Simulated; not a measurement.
The guess for LuFeN2 was made by a generator: random cell by space group and Wyckoff sites (R-3m, No. 166). Its size is a rough estimate.

```
Lu Fe N
1.0
     2.00501    1.15759    4.34902
    -2.00501    1.15759    4.34902
     0.00000   -2.31519    4.34902
Lu Fe N
1 1 2
Direct
  0.50000 0.50000 0.50000
  0.00000 0.00000 0.00000
  0.66822 0.66822 0.66822
  0.33178 0.33178 0.33178
```

Level of theory: DFT PBE, scalar-relativistic, plane waves, PAW. Cutoff 420 eV, Gaussian smearing, Γ-centred meshes. Cell and atoms relax first on a coarse mesh, the cell is then made exact in the group found at 0.06 to 0.08 Å, and last on a converged mesh; the steps can't lower the symmetry of their start. Collinear spin, starting moments Fe 4.0 μB.

A guess keeps its type if space group and coordination stay and the shape of the cell changes little (axis ratios within about 15 %, angles within 6°); the volume may change.

Q: Will the relaxed cell still be of the starting type?

A: It doesn't keep its type. The symmetry stays R-3m (No. 166). The volume per atom shrinks by 32.1 %, from 15.1 to 10.3 Å³. The shortest distance goes from 2.19 Å (Lu–N) to 2.08 Å (Fe–N). The ratio c/a of the conventional cell changes by a factor of 1.39. Counting neighbours within 15 % of an atom's shortest distance, the start has Fe 6, Lu 2, N 7 and the end Fe 6, Lu 6, N 6. In detail, at the end around Lu lie 6 N at 2.29 Å and 6 Fe at 3.00 Å; Fe is surrounded by 6 N at 2.08 Å and 6 Lu at 3.00 Å; around N lie 3 Fe at 2.08 Å and 3 Lu at 2.29 Å.

```
Lu Fe N
1.0
     1.57995    0.91218    4.75335
    -1.57995    0.91218    4.75335
     0.00000   -1.82436    4.75335
Lu Fe N
1 1 2
Direct
  0.50000 0.50000 0.50000
  0.00000 0.00000 0.00000
  0.73618 0.73618 0.73618
  0.26382 0.26382 0.26382
```

The last run used collinear spin, a 12×12×12 mesh for its 4-atom cell and Gaussian smearing of 0.10 eV. Another magnetic order may lie lower. Symmetry constrained the relaxation, so the result can be a saddle point. Another cell of the same search, in P4/mmm, lies 72 meV/atom lower, so this cell isn't the stable form at this level.

Timing: 3 of the runs behind this (PBE cell relaxation; inputs of 4 atoms) took 2 to 6.7 min of wall time each, on one thread of Arm Neoverse N1. Launch command: `dft run input.yaml --threads 1 --pin off --max-ram 2560MiB --backend cpu --events-out ev --progress --plain --runs-dir out`. The hosts were shared, so the times are rough. The program was a development build.
